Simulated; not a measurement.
Computed with DFT PBE, scalar-relativistic, plane waves, PAW. Settings: cutoff 420 eV, Γ-centred meshes spaced at most about 0.3 Å⁻¹, and about 0.25 Å⁻¹ or finer for metals (2π included), Gaussian smearing. No spin polarisation.

These are static total energies at zero pressure.

Two forms of In3Bi2O3 were relaxed alike.

A.

```
CELL_PARAMETERS angstrom
3.70895 0.00000 0.00000
0.00000 3.70895 0.00000
0.00000 0.00000 12.02344
ATOMIC_POSITIONS crystal
In 0.50000 0.00000 0.90604
In 0.00000 0.50000 0.09396
In 0.50000 0.50000 0.50000
Bi 0.50000 0.00000 0.28767
Bi 0.00000 0.50000 0.71233
O 0.00000 0.00000 0.00000
O 0.50000 0.50000 0.00000
O 0.00000 0.00000 0.50000
```

B.

```
CELL_PARAMETERS angstrom
3.60005 0.00000 0.00000
-1.80003 3.11774 0.00000
0.00000 0.00000 15.23283
ATOMIC_POSITIONS crystal
In 0.00000 0.00000 0.09506
In 0.00000 0.00000 0.90494
In 0.33333 0.66667 0.50000
Bi 0.66667 0.33333 0.72893
Bi 0.66667 0.33333 0.27107
O 0.33333 0.66667 0.35390
O 0.33333 0.66667 0.64610
O 0.00000 0.00000 0.50000
```

Question: Which would you expect to be lower, and how large is the difference?

Answer: B is lower, by 75 meV/atom. A has space group P-4m2 (No. 115), 20.7 Å³/atom and no gap on its mesh; B has space group P-6m2 (No. 187), 21.4 Å³/atom and no gap. Counting O atoms around Bi and In (those within 1.25 times the shortest such distance or 1.15 times the sum of covalent radii; a plus sign parts nearer from farther groups; the shortest distance is added where it is long for a bond; a slash parts the counts of unlike sites), A has In 4/4 from 2.6 Å, Bi 2+4 from 3.2 Å and B has In 3 from 4.5 Å/5, Bi 3. The lower one is the more open, so pressure narrows the difference. Both come from invented guesses. The lowest form computed isn't among them: it has space group P-3m1 (No. 164), 20.9 Å³/atom and lies 184 meV/atom below the best shown.

These runs have no spin–orbit coupling, which can matter for Bi. In P-4m2, P-6m2 an odd number of electrons in the primitive cell allows no gap without spin; a larger cell or a magnetic state could open one. Cells relaxed within their symmetry can be saddle points. Some candidate types were left out of the draw beforehand, so a known form may be missing.
